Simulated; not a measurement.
# Al2GaN3 polymorphs, one row open

All numbers below come from DFT PBE, scalar-relativistic, plane waves, PAW. All cells share a 420 eV cutoff and Γ-centred k meshes spaced at most about 0.3 Å⁻¹ (2π included). No spin polarisation.

Temperature and zero-point effects are left out. Rows are sorted by volume; energies count from the lowest form computed. Coordination counts N atoms around Al and Ga (those within 1.25 times the shortest such distance or 1.15 times the sum of covalent radii). The table shows 6 of 13 forms computed.

```csv
row,form,source,atoms,coordination,V (Å³/atom),gap on mesh (eV),ΔE (meV/atom)
1,P-3m1,invented,6,"Al 6, Ga 6",8.9,2.71,292
2,I4/mmm,invented,6,"Al 6, Ga 6",8.9,2.47,?
3,Cmc2_1,invented,12,"Al 4, Ga 4",11.0,3.23,0
4,P31m,invented,12,"Al 4, Ga 4",11.0,3.20,3
5,P6_3mc,invented,12,"Al 4, Ga 4",11.0,3.02,5
6,Imm2,invented,6,"Al 4, Ga 4",11.0,3.06,14
```

The cell of row 2:

```cif
data_structure
_symmetry_space_group_name_H-M 'P 1'
_symmetry_Int_Tables_number 1
_cell_length_a 6.5540
_cell_length_b 6.5540
_cell_length_c 6.5540
_cell_angle_alpha 154.195
_cell_angle_beta 154.195
_cell_angle_gamma 36.816
_cell_volume 53.27
loop_
_atom_site_label
_atom_site_type_symbol
_atom_site_fract_x
_atom_site_fract_y
_atom_site_fract_z
_atom_site_occupancy
Al1 Al 0.66772 0.66772 0.00000 1
Al2 Al 0.33228 0.33228 0.00000 1
Ga1 Ga 0.00000 0.00000 0.00000 1
N1 N 0.83039 0.83039 0.00000 1
N2 N 0.50000 0.50000 0.00000 1
N3 N 0.16961 0.16961 0.00000 1
```

Problem. Estimate the missing energy, and say where the row ranks.

Solution. 300 meV/atom, which puts it above row 1, the highest in the table. Counting N atoms around Al and Ga, row 2 has Al 6, Ga 6 and the lowest form (row 3) has Al 4, Ga 4. Shaken at random and relaxed again, this cell came back.

An observed structure of this formula, if there is one, may be missing.

Kohn–Sham gaps at this level usually fall short of measured ones. Cells without such a test can be saddle points. Some candidate types were left out of the draw beforehand, so a known form may be missing.

Coordination sets the main energy scale: the four-coordinate forms lie within 14 meV/atom of one another, while the two six-coordinate ones sit at 292 and 300 meV/atom. Al, Ga and N supply on average four valence electrons per atom, which fill the bonding states of a tetrahedral sp³ network. Six-coordination packs the atoms more densely but stretches and weakens the individual bonds, and the polar covalent part of the bonding pays for it. The row 2 cell is an ordered rocksalt arrangement with Al and Ga in separate layers, so its high energy fits the preference of both AlN and GaN for wurtzite at ambient pressure. Its return after shaking suggests a local minimum, not a competitive ground state.

The smaller volume would favour the six-coordinate forms under compression, as in the binary nitrides. The narrow spread among the tetrahedral forms probably reflects cation order and stacking, and suggests only a weak drive towards any one ordering. Stability against separation into AlN and GaN remains untested.
